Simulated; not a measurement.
Charge transition levels of Fe started on a Ge site in diamond Ge

Supercell of 64 atoms (a = 11.351 Å, b = 11.351 Å, c = 11.351 Å, α = 90.00°, β = 90.00°, γ = 90.00°), the single k point (¼, ¼, ¼), the program with PAW and plane waves. Each charge state was relaxed with PBEsol; other functionals are single points on PBEsol atoms; where several starts ran, each row takes the lowest. The valence top and gap of the host come from its small cell on a dense mesh, lined up by the mean potential. Energies hold the monopole and alignment terms (assumed dielectric constant 16.0) and put the Fermi level at the host's valence top.

PBEsol (host gap 0.00 eV):

```tsv
charge	energy less that of q = +1 (eV)	moment (μB)	nearest atoms to the placed atom or the middle of the vacant sites (Å)
+1*	0.000	3.0	Ge 2.32, Ge 2.35, Ge 2.35, Ge 2.35
0*	-0.425	2.0	Ge 2.31, Ge 2.31, Ge 2.31, Ge 2.32
−1	-0.665	1.0	Ge 2.26, Ge 2.26, Ge 2.27, Ge 2.28
−2	-0.491	0.0	Ge 2.22, Ge 2.22, Ge 2.22, Ge 2.26
```

**Question.** Where do the PBEsol transition levels lie? A level (q/q′) is [E(q′) − E(q)]/(q − q′).

**Answer.** Among the charges computed, from the valence top: (+1/0) at -0.42 eV (with a starred state), below the gap; (0/−1) at -0.24 eV (with a starred state), below the gap; (−1/−2) at 0.17 eV, above the gap.

r²SCAN (host gap 0.35 eV):

```csv
charge,energy less that of q = +1 (eV),moment (μB),nearest atoms to the placed atom or the middle of the vacant sites (Å)
+1,0.000,3.0,"Ge 2.32, Ge 2.35, Ge 2.35, Ge 2.35"
0*,0.012,4.0,"Ge 2.31, Ge 2.31, Ge 2.31, Ge 2.32"
−1,-0.075,1.0 (absolute 2.8),"Ge 2.26, Ge 2.27, Ge 2.27, Ge 2.28"
−2,0.611,0.0,"Ge 2.22, Ge 2.22, Ge 2.22, Ge 2.26"
```

**Question.** Where do the r²SCAN transition levels lie? A level (q/q′) is [E(q′) − E(q)]/(q − q′).

**Answer.** Among the charges computed, from the valence top: (+1/−1) at -0.04 eV, below the gap; (−1/−2) at 0.69 eV, above the gap.

* the charge sits partly or wholly in a band of the host, so levels with this state aren't levels of the defect.

A level within a few tenths of an eV of an edge may be shallow, or near the edge only because that functional's gap is too small. A cell of this size at one k point can't place a shallow carrier.

A level outside the gap means that one of its two charge states isn't stable for a Fermi level in the gap, in this cell.

Cost: 13 of the runs behind this needed 1.3 to 55 s of wall time each (median 14 s), on 2 to 11 threads of AMD EPYC 7R13 or Arm Neoverse V2 (where recorded), plus one NVIDIA GB300 or H100 GPU for 10 of the runs. Among them: PBEsol single point (2 runs), 1.9 s each on 7 to 8 threads, plus one NVIDIA GB300 GPU for one of the runs; r2SCAN single point (5 runs), 1.3 to 51 s each on 2 to 11 threads, plus one NVIDIA GB300 or H100 GPU for 3 of the runs; PBEsol relaxation (4 runs, 64 atoms), 14 to 39 s each on one NVIDIA H100 GPU, with 11 threads. Each time covers all that its run computed. Some machines were shared, and the program was a development build.
